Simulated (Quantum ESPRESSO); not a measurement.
# MgSe (P-6m2) in Quantum ESPRESSO: notebook

Runs on MgSe. Level: PBE. Tasks: band structure.

Program: Quantum ESPRESSO 7.5. These are calculated values, not measurements. Logs are shortened: lines on timing, memory, paths and dates and some standing lists are left out, and cuts for length are marked.

## (1) Starting point

The structure is hexagonal, space group P-6m2 (No. 187). The conventional cell has a = 4.490 Å, b = 4.490 Å, c = 2.759 Å, α = 90.00°, β = 90.00°, γ = 120.00°. Mg (site symmetry -6m2) is surrounded by 2 Mg at 2.76 Å and 6 Se at 2.94 Å. Se (site symmetry -6m2) is surrounded by 2 Se at 2.76 Å and 6 Mg at 2.94 Å.

The cell was built by a generator and needn't be a form met in nature.

## (2) Band structure, PBE

File pw.in:

```
&CONTROL
  calculation = 'scf'
  prefix = 'pwscf'
  outdir = './tmp'
  pseudo_dir = './pseudo'
  tprnfor = .true.
  tstress = .true.
  disk_io = 'low'
/
&SYSTEM
  ibrav = 0
  nat = 2
  ntyp = 2
  ecutwfc = 86
  nbnd = 20
  occupations = 'smearing'
  smearing = 'fd'
  degauss = 0.00367493
/
&ELECTRONS
  conv_thr = 4d-10
  electron_maxstep = 120
  mixing_beta = 0.5
/
ATOMIC_SPECIES
Mg    24.3050 Mg.upf
Se    78.9710 Se.upf
CELL_PARAMETERS angstrom
   4.4902595100    0.0000000000    0.0000000000
  -2.2451297500    3.8886788000    0.0000000000
   0.0000000000    0.0000000000    2.7588116000
ATOMIC_POSITIONS angstrom
Mg     0.0000000000    0.0000000000    0.0000000000
Se     2.2451297791    1.2962262537    1.3794058000
K_POINTS automatic
7 7 10 0 0 0
```

File bands.in:

```
&CONTROL
  calculation = 'bands'
  prefix = 'pwscf'
  outdir = './tmp'
  pseudo_dir = './pseudo'
  disk_io = 'low'
  verbosity = 'high'
/
&SYSTEM
  ibrav = 0
  nat = 2
  ntyp = 2
  ecutwfc = 86
  nbnd = 20
  occupations = 'smearing'
  smearing = 'fd'
  degauss = 0.00367493
/
&ELECTRONS
  conv_thr = 1d-08
  electron_maxstep = 120
  mixing_beta = 0.5
  diago_full_acc = .true.
/
ATOMIC_SPECIES
Mg    24.3050 Mg.upf
Se    78.9710 Se.upf
CELL_PARAMETERS angstrom
   4.4902595100    0.0000000000    0.0000000000
  -2.2451297500    3.8886788000    0.0000000000
   0.0000000000    0.0000000000    2.7588116000
ATOMIC_POSITIONS angstrom
Mg     0.0000000000    0.0000000000    0.0000000000
Se     2.2451297791    1.2962262537    1.3794058000
K_POINTS crystal
60
 0.0000000000  0.0000000000  0.0000000000 1
 0.1000000000  0.0000000000  0.0000000000 1
 0.2000000000  0.0000000000  0.0000000000 1
 0.3000000000  0.0000000000  0.0000000000 1
 0.4000000000  0.0000000000  0.0000000000 1
 0.5000000000  0.0000000000  0.0000000000 1
 0.4444444444  0.1111111111  0.0000000000 1
 0.3888888889  0.2222222222  0.0000000000 1
 0.3333333333  0.3333333333  0.0000000000 1
 0.2777777778  0.2777777778  0.0000000000 1
 0.2222222222  0.2222222222  0.0000000000 1
 0.1666666667  0.1666666667  0.0000000000 1
 0.1111111111  0.1111111111  0.0000000000 1
 0.0555555556  0.0555555556  0.0000000000 1
 0.0000000000  0.0000000000  0.0000000000 1
 0.0000000000  0.0000000000  0.0625000000 1
 0.0000000000  0.0000000000  0.1250000000 1
 0.0000000000  0.0000000000  0.1875000000 1
 0.0000000000  0.0000000000  0.2500000000 1
 0.0000000000  0.0000000000  0.3125000000 1
 0.0000000000  0.0000000000  0.3750000000 1
 0.0000000000  0.0000000000  0.4375000000 1
 0.0000000000  0.0000000000  0.5000000000 1
 0.0833333333  0.0000000000  0.5000000000 1
 0.1666666667  0.0000000000  0.5000000000 1
 0.2500000000  0.0000000000  0.5000000000 1
 0.3333333333  0.0000000000  0.5000000000 1
 0.4166666667  0.0000000000  0.5000000000 1
 0.5000000000  0.0000000000  0.5000000000 1
 0.4444444444  0.1111111111  0.5000000000 1
 0.3888888889  0.2222222222  0.5000000000 1
 0.3333333333  0.3333333333  0.5000000000 1
 0.2857142857  0.2857142857  0.5000000000 1
 0.2380952381  0.2380952381  0.5000000000 1
 0.1904761905  0.1904761905  0.5000000000 1
 0.1428571429  0.1428571429  0.5000000000 1
 0.0952380952  0.0952380952  0.5000000000 1
 0.0476190476  0.0476190476  0.5000000000 1
 0.0000000000  0.0000000000  0.5000000000 1
 0.5000000000  0.0000000000  0.5000000000 1
 0.5000000000  0.0000000000  0.4500000000 1
 0.5000000000  0.0000000000  0.4000000000 1
 0.5000000000  0.0000000000  0.3500000000 1
 0.5000000000  0.0000000000  0.3000000000 1
 0.5000000000  0.0000000000  0.2500000000 1
 0.5000000000  0.0000000000  0.2000000000 1
 0.5000000000  0.0000000000  0.1500000000 1
 0.5000000000  0.0000000000  0.1000000000 1
 0.5000000000  0.0000000000  0.0500000000 1
 0.5000000000  0.0000000000  0.0000000000 1
 0.3333333333  0.3333333333  0.0000000000 1
 0.3333333333  0.3333333333  0.0555555556 1
 0.3333333333  0.3333333333  0.1111111111 1
 0.3333333333  0.3333333333  0.1666666667 1
 0.3333333333  0.3333333333  0.2222222222 1
 0.3333333333  0.3333333333  0.2777777778 1
 0.3333333333  0.3333333333  0.3333333333 1
 0.3333333333  0.3333333333  0.3888888889 1
 0.3333333333  0.3333333333  0.4444444444 1
 0.3333333333  0.3333333333  0.5000000000 1
```

Potentials or basis: unnamed-code NC SR PBE.

The run is started by

```console
$ OMP_NUM_THREADS=1 pw.x -in pw.in > pw.out
$ OMP_NUM_THREADS=1 pw.x -in bands.in > bands.out
```

pw.out:

```text
[... set-up lines left out ...]
     Self-consistent Calculation

     iteration #  1     ecut=    86.00 Ry     beta= 0.50
     Davidson diagonalization with overlap
     ethr =  1.00E-02,  avg # of iterations =  4.9

     Threshold (ethr) on eigenvalues was too large:
     Diagonalizing with lowered threshold

     Davidson diagonalization with overlap
     ethr =  1.52E-04,  avg # of iterations =  4.4

     total energy              =    -361.31382063 Ry
     estimated scf accuracy    <       0.03917907 Ry

     iteration #  2     ecut=    86.00 Ry     beta= 0.50
     Davidson diagonalization with overlap
     ethr =  1.51E-04,  avg # of iterations =  2.1

     total energy              =    -361.32049817 Ry
     estimated scf accuracy    <       0.00366259 Ry

     iteration #  3     ecut=    86.00 Ry     beta= 0.50
     Davidson diagonalization with overlap
     ethr =  1.41E-05,  avg # of iterations =  3.1

     total energy              =    -361.32066058 Ry
     estimated scf accuracy    <       0.00071759 Ry

     iteration #  4     ecut=    86.00 Ry     beta= 0.50
     Davidson diagonalization with overlap
     ethr =  2.76E-06,  avg # of iterations =  3.5

     total energy              =    -361.32069336 Ry
     estimated scf accuracy    <       0.00001065 Ry

     iteration #  5     ecut=    86.00 Ry     beta= 0.50
     Davidson diagonalization with overlap
     ethr =  4.10E-08,  avg # of iterations =  2.1

     total energy              =    -361.32069603 Ry
     estimated scf accuracy    <       0.00000110 Ry

     iteration #  6     ecut=    86.00 Ry     beta= 0.50
     Davidson diagonalization with overlap
     ethr =  4.23E-09,  avg # of iterations =  2.0

     total energy              =    -361.32069626 Ry
     estimated scf accuracy    <       0.00000003 Ry

     iteration #  7     ecut=    86.00 Ry     beta= 0.50
     Davidson diagonalization with overlap
     ethr =  9.69E-11,  avg # of iterations =  2.8

     total energy              =    -361.32069626 Ry
     estimated scf accuracy    <          1.3E-09 Ry

     iteration #  8     ecut=    86.00 Ry     beta= 0.50
     Davidson diagonalization with overlap
     ethr =  4.98E-12,  avg # of iterations =  2.3

     End of self-consistent calculation

          k = 0.0000 0.0000 0.0000 (  4395 PWs)   bands (ev):

   -69.1532 -40.7577 -40.7087 -40.7087 -40.6094 -40.6094 -35.9210 -35.9210
   -35.8705  -7.2107   3.8060   3.8060   5.5573  10.3511  10.3511  10.3797
    13.1383  16.7489  22.1120  22.1120

          k = 0.0000 0.0000 0.1628 (  4383 PWs)   bands (ev):

   -69.1525 -40.7545 -40.7096 -40.7096 -40.6093 -40.6093 -35.9203 -35.9203
   -35.8779  -7.0451   3.9634   3.9634   5.7322   8.8579  10.5282  10.5282
    13.3542  18.1155  20.3988  20.3988

          k = 0.0000 0.0000 0.3255 (  4383 PWs)   bands (ev):

   -69.1507 -40.7462 -40.7118 -40.7118 -40.6091 -40.6091 -35.9183 -35.9183
   -35.8972  -6.5618   4.4177   4.4177   5.8766   6.6457  11.0574  11.0574
    13.7844  17.7267  17.7267  17.7844

          k = 0.0000 0.0000 0.4883 (  4371 PWs)   bands (ev):

   -69.1485 -40.7359 -40.7146 -40.7146 -40.6088 -40.6088 -35.9211 -35.9159
   -35.9159  -5.8163   3.6613   5.1000   5.1000   7.2852  11.9260  11.9260
    13.8614  15.3225  15.3225  16.4181

          k = 0.0000 0.0000 0.6510 (  4402 PWs)   bands (ev):

   -69.1467 -40.7275 -40.7169 -40.7169 -40.6086 -40.6086 -35.9404 -35.9139
   -35.9139  -4.9842   1.7636   5.8227   5.8227   8.4153  12.5831  12.9755
    12.9755  13.6737  13.6737  16.8113

          k = 0.0000 0.0000-0.8138 (  4432 PWs)   bands (ev):

   -69.1460 -40.7243 -40.7178 -40.7178 -40.6086 -40.6086 -35.9477 -35.9132
   -35.9132  -4.5535   0.9701   6.1719   6.1719   9.2114  11.5877  12.7243
    12.7243  14.2301  14.2302  15.7327

          k = 0.0000 0.1650 0.0000 (  4399 PWs)   bands (ev):

   -69.1532 -40.7577 -40.7087 -40.7087 -40.6094 -40.6094 -35.9211 -35.9210
   -35.8705  -7.1638   2.9622   3.6951   6.5073   9.9216  10.4026  10.8124
    14.2461  16.8857  20.8781  21.3363

          k = 0.0000 0.1650 0.1628 (  4387 PWs)   bands (ev):

   -69.1525 -40.7545 -40.7096 -40.7096 -40.6093 -40.6093 -35.9204 -35.9203
   -35.8779  -6.9988   3.1303   3.8531   6.6690   8.8904  10.1141  10.9867
    14.4308  18.1703  19.7080  20.0875

          k = 0.0000 0.1650 0.3255 (  4393 PWs)   bands (ev):

   -69.1507 -40.7462 -40.7118 -40.7118 -40.6091 -40.6091 -35.9184 -35.9183
   -35.8972  -6.5170   3.6170   4.3100   6.1598   7.3110  10.6412  11.5043
    14.6041  16.8867  17.5322  18.7298

          k = 0.0000 0.1650 0.4883 (  4383 PWs)   bands (ev):

   -69.1485 -40.7359 -40.7146 -40.7146 -40.6088 -40.6088 -35.9211 -35.9160
   -35.9159  -5.7743   3.6962   4.4217   4.9984   8.0731  11.4863  12.3287
    13.4304  15.1711  16.0456  17.2233

          k = 0.0000 0.1650 0.6510 (  4379 PWs)   bands (ev):

   -69.1467 -40.7275 -40.7169 -40.7169 -40.6086 -40.6086 -35.9403 -35.9140
   -35.9140  -4.9465   1.8254   5.2269   5.7318   9.0671  11.5140  12.7426
    12.8966  13.9679  14.6851  17.0364

          k = 0.0000 0.1650-0.8138 (  4368 PWs)   bands (ev):

   -69.1460 -40.7243 -40.7178 -40.7178 -40.6086 -40.6086 -35.9477 -35.9133
   -35.9132  -4.5190   1.0356   5.6548   6.0888   9.8142  10.5456  12.4208
    13.5043  13.9369  14.6608  15.8965

          k = 0.0000 0.3299 0.0000 (  4398 PWs)   bands (ev):

   -69.1532 -40.7577 -40.7087 -40.7087 -40.6094 -40.6093 -35.9213 -35.9211
   -35.8705  -7.0540   1.9263   3.4716   7.3470  10.2059  10.4551  12.0683
    16.2904  17.2439  18.5172  19.1245

          k = 0.0000 0.3299 0.1628 (  4387 PWs)   bands (ev):

   -69.1525 -40.7545 -40.7096 -40.7096 -40.6093 -40.6093 -35.9205 -35.9203
   -35.8779  -6.8902   2.1016   3.6308   7.5111   8.9696  10.3896  12.2328
    16.2753  18.2439  18.6025  18.9181

          k = 0.0000 0.3299 0.3255 (  4382 PWs)   bands (ev):

   -69.1507 -40.7462 -40.7118 -40.7118 -40.6091 -40.6091 -35.9185 -35.9184
   -35.8972  -6.4121   2.6138   4.0923   6.3278   8.0862  10.8478  12.7041
    14.8336  17.1715  17.9986  18.3955

          k = 0.0000 0.3299 0.4883 (  4378 PWs)   bands (ev):

   -69.1485 -40.7359 -40.7147 -40.7147 -40.6088 -40.6088 -35.9211 -35.9161
   -35.9159  -5.6762   3.3796   3.9173   4.7913   8.8897  11.3288  12.8606
    13.2625  15.1252  16.9282  18.7636

          k = 0.0000 0.3299 0.6510 (  4374 PWs)   bands (ev):

   -69.1467 -40.7275 -40.7169 -40.7169 -40.6086 -40.6086 -35.9403 -35.9141
   -35.9140  -4.8589   1.9737   4.3486   5.5440   9.7239  10.4413  12.5740
    12.9366  15.1236  15.1345  18.0820

          k = 0.0000 0.3299-0.8138 (  4364 PWs)   bands (ev):

   -69.1460 -40.7243 -40.7178 -40.7178 -40.6086 -40.6085 -35.9477 -35.9134
   -35.9132  -4.4390   1.1919   4.8472   5.9156   9.3828  10.5850  11.9448
    13.5086  14.1333  15.8491  17.3432

          k = 0.0000 0.4949 0.0000 (  4374 PWs)   bands (ev):
[... 103 lines left out ...]
   -69.1460 -40.7243 -40.7178 -40.7178 -40.6086 -40.6085 -35.9476 -35.9134
   -35.9133  -4.3874   1.2961   4.5491   5.6376   9.0022  11.0103  11.1102
    14.3687  14.4869  17.0877  17.2447

          k = 0.1429 0.5774 0.0000 (  4378 PWs)   bands (ev):

   -69.1531 -40.7577 -40.7087 -40.7087 -40.6093 -40.6093 -35.9214 -35.9212
   -35.8705  -6.9346   1.3253   2.9176   8.0423  10.5105  11.6748  13.2992
    15.8426  17.1432  17.5325  19.4566

          k = 0.1429 0.5774 0.1628 (  4366 PWs)   bands (ev):

   -69.1525 -40.7545 -40.7096 -40.7096 -40.6093 -40.6092 -35.9207 -35.9204
   -35.8779  -6.7721   1.5043   3.0819   8.2054   9.0690  11.8066  13.4516
    15.9304  17.0038  17.6758  19.2174

          k = 0.1429 0.5774 0.3255 (  4365 PWs)   bands (ev):

   -69.1507 -40.7462 -40.7118 -40.7118 -40.6091 -40.6090 -35.9187 -35.9185
   -35.8972  -6.2983   2.0290   3.5605   6.4687   8.7499  12.0683  13.7795
    14.6533  15.8626  17.6583  18.1350

          k = 0.1429 0.5774 0.4883 (  4364 PWs)   bands (ev):

   -69.1485 -40.7359 -40.7147 -40.7146 -40.6088 -40.6088 -35.9210 -35.9162
   -35.9160  -5.5702   2.8499   4.0227   4.2998   9.5456  11.3472  13.1142
    13.6716  15.5184  17.6882  18.1565

          k = 0.1429 0.5774 0.6510 (  4373 PWs)   bands (ev):

   -69.1467 -40.7275 -40.7169 -40.7169 -40.6086 -40.6086 -35.9403 -35.9142
   -35.9140  -4.7646   2.1426   3.8072   5.1114   9.5580  10.5141  11.6696
    14.0793  16.0963  16.6113  18.4083

          k = 0.1429 0.5774-0.8138 (  4376 PWs)   bands (ev):

   -69.1460 -40.7243 -40.7178 -40.7178 -40.6086 -40.6085 -35.9476 -35.9135
   -35.9133  -4.3533   1.3666   4.3411   5.5302   8.7290  10.7623  11.2202
    14.4132  15.3042  17.4378  18.7771

          k = 0.2857 0.4949 0.0000 (  4368 PWs)   bands (ev):

   -69.1531 -40.7577 -40.7087 -40.7087 -40.6093 -40.6093 -35.9214 -35.9212
   -35.8705  -6.9232   1.4518   2.5308   9.1906  10.5159  10.6927  12.6489
    16.2233  17.5260  18.9040  19.5210

          k = 0.2857 0.4949 0.1628 (  4378 PWs)   bands (ev):

   -69.1525 -40.7545 -40.7096 -40.7096 -40.6093 -40.6093 -35.9206 -35.9205
   -35.8779  -6.7609   1.6307   2.6982   9.0471   9.3577  10.8720  12.8012
    16.2383  17.2873  18.8135  19.2817

          k = 0.2857 0.4949 0.3255 (  4372 PWs)   bands (ev):

   -69.1507 -40.7462 -40.7118 -40.7118 -40.6091 -40.6091 -35.9186 -35.9185
   -35.8972  -6.2874   2.1546   3.1874   6.4857   9.7970  11.3335  13.1330
    14.6178  15.6841  17.7913  20.1000

          k = 0.2857 0.4949 0.4883 (  4374 PWs)   bands (ev):

   -69.1485 -40.7359 -40.7147 -40.7146 -40.6088 -40.6088 -35.9210 -35.9162
   -35.9161  -5.5600   2.9715   3.9437   4.0442  10.3729  11.5884  12.2393
    13.3407  14.8373  18.0823  19.6791

          k = 0.2857 0.4949 0.6510 (  4375 PWs)   bands (ev):

   -69.1467 -40.7275 -40.7169 -40.7169 -40.6086 -40.6086 -35.9403 -35.9142
   -35.9141  -4.7556   2.1582   3.9208   4.8031   9.7211  10.7482  11.5507
    13.9211  15.6010  17.5526  18.5010

          k = 0.2857 0.4949-0.8138 (  4388 PWs)   bands (ev):

   -69.1460 -40.7243 -40.7178 -40.7178 -40.6086 -40.6085 -35.9476 -35.9134
   -35.9133  -4.3450   1.3831   4.4439   5.2579   8.9278  10.1050  11.7705
    14.9743  15.9015  16.7591  17.3797

     the Fermi energy is     8.1486 ev

!    total energy              =    -361.32069626 Ry
     estimated scf accuracy    <          1.5E-10 Ry
     smearing contrib. (-TS)   =      -0.00077523 Ry
     internal energy E=F+TS    =    -361.31992103 Ry

     The total energy is F=E-TS. E is the sum of the following terms:
     one-electron contribution =    -245.16815912 Ry
     hartree contribution      =     122.41349680 Ry
     xc contribution           =     -64.29895389 Ry
     ewald contribution        =    -174.26630482 Ry

     convergence has been achieved in   8 iterations

     Forces acting on atoms (cartesian axes, Ry/au):

     atom    1 type  1   force =     0.00000000    0.00000000    0.00000000
     atom    2 type  2   force =    -0.00000000   -0.00000000    0.00000000

     Total force =     0.000000     Total SCF correction =     0.000000

     Computing stress (Cartesian axis) and pressure

          total   stress  (Ry/bohr**3)                   (kbar)     P=       27.51
  -0.00011946   0.00000000   0.00000000          -17.57        0.00        0.00
   0.00000000  -0.00011946   0.00000000            0.00      -17.57        0.00
   0.00000000   0.00000000   0.00079984            0.00        0.00      117.66

=------------------------------------------------------------------------------=
   JOB DONE.
=------------------------------------------------------------------------------=
```

Run time: 97 s. Hardware: 1 thread of Arm Neoverse V2, shared host; peak memory 0.12 GiB.

What came out:

```
Free energy            : -4916.0185 eV
Pressure               : 2.8 GPa
Band gap on the k mesh : none (metal or under the smearing width)
```

Levels at the corners of the path, in eV from the Fermi level:
```
point  band 11  band 12  band 13  band 14  band 15  band 16
    Γ    -4.34    -4.34    -2.59     2.20     2.20     2.23
    M    -6.89    -4.86    -0.84     2.36     3.99     6.21
    K    -6.69    -5.75     1.34     2.37     3.11     3.52
    Γ    -4.34    -4.34    -2.59     2.20     2.20     2.23
    A    -7.18    -1.98    -1.98     1.06     3.44     4.58
    L    -6.80    -3.86    -2.38     0.48     2.62     3.48
    H    -6.75    -3.70    -2.99     0.82     1.75     3.78
    A    -7.18    -1.98    -1.98     1.06     3.44     4.58
    L    -6.80    -3.86    -2.38     0.48     2.62     3.48
    M    -6.89    -4.86    -0.84     2.36     3.99     6.21
    K    -6.69    -5.75     1.34     2.37     3.11     3.52
    H    -6.75    -3.70    -2.99     0.82     1.75     3.78
```

## (3) Band structure, PBE

pw.in, as its differences from that of step 2:

```diff
@@ -13,4 +13,5 @@
   ntyp = 2
-  ecutwfc = 86
-  nbnd = 20
+  ecutwfc = 45
+  ecutrho = 360
+  nbnd = 14
   occupations = 'smearing'
@@ -25,4 +26,4 @@
 ATOMIC_SPECIES
-Mg    24.3050 Mg.upf
-Se    78.9710 Se.upf
+Mg    24.3050 mg_pbe_v1.4.uspp.F.UPF
+Se    78.9710 se_pbe_v1.uspp.F.UPF
 CELL_PARAMETERS angstrom
```

bands.in, as its differences from that of step 2:

```diff
@@ -12,4 +12,5 @@
   ntyp = 2
-  ecutwfc = 86
-  nbnd = 20
+  ecutwfc = 45
+  ecutrho = 360
+  nbnd = 14
   occupations = 'smearing'
@@ -25,4 +26,4 @@
 ATOMIC_SPECIES
-Mg    24.3050 Mg.upf
-Se    78.9710 Se.upf
+Mg    24.3050 mg_pbe_v1.4.uspp.F.UPF
+Se    78.9710 se_pbe_v1.uspp.F.UPF
 CELL_PARAMETERS angstrom
```

Potentials or basis: GBRV 1.5 PBE.

The run is started by

```console
$ OMP_NUM_THREADS=1 pw.x -in pw.in > pw.out
$ OMP_NUM_THREADS=1 pw.x -in bands.in > bands.out
```

Wall time 43 s (1 thread of Arm Neoverse V2, shared host); peak memory 0.19 GiB.

It converged, with:

* Free energy: -2299.1145 eV
* Pressure: 2.7 GPa
* Band gap on the k mesh: none (metal or under the smearing width)

Stress tensor (GPa, compression positive):
```
-1.80  0.00  0.00
 0.00 -1.80  0.00
 0.00  0.00 11.76
```

Levels at the corners of the path, in eV from the Fermi level:
| point | band 5 | band 6 | band 7 | band 8 | band 9 | band 10 | band 11 | band 12 |
| --- | --- | --- | --- | --- | --- | --- | --- | --- |
| Γ | -15.36 | -4.34 | -4.34 | -2.59 | 2.20 | 2.20 | 2.24 | 4.99 |
| M | -15.09 | -6.89 | -4.86 | -0.84 | 2.37 | 4.00 | 6.22 | 7.11 |
| K | -15.06 | -6.69 | -5.75 | 1.34 | 2.38 | 3.11 | 3.53 | 8.62 |
| Γ | -15.36 | -4.34 | -4.34 | -2.59 | 2.20 | 2.20 | 2.24 | 4.99 |
| A | -12.70 | -7.18 | -1.97 | -1.97 | 1.06 | 3.44 | 4.57 | 4.57 |
| L | -12.50 | -6.80 | -3.86 | -2.38 | 0.47 | 2.62 | 3.48 | 5.04 |
| H | -12.48 | -6.75 | -3.70 | -2.98 | 0.82 | 1.74 | 3.78 | 7.52 |
| A | -12.70 | -7.18 | -1.97 | -1.97 | 1.06 | 3.44 | 4.57 | 4.57 |
| L | -12.50 | -6.80 | -3.86 | -2.38 | 0.47 | 2.62 | 3.48 | 5.04 |
| M | -15.09 | -6.89 | -4.86 | -0.84 | 2.37 | 4.00 | 6.22 | 7.11 |
| K | -15.06 | -6.69 | -5.75 | 1.34 | 2.38 | 3.11 | 3.53 | 8.62 |
| H | -12.48 | -6.75 | -3.70 | -2.98 | 0.82 | 1.74 | 3.78 | 7.52 |

(Continued in part 2 of 2.)
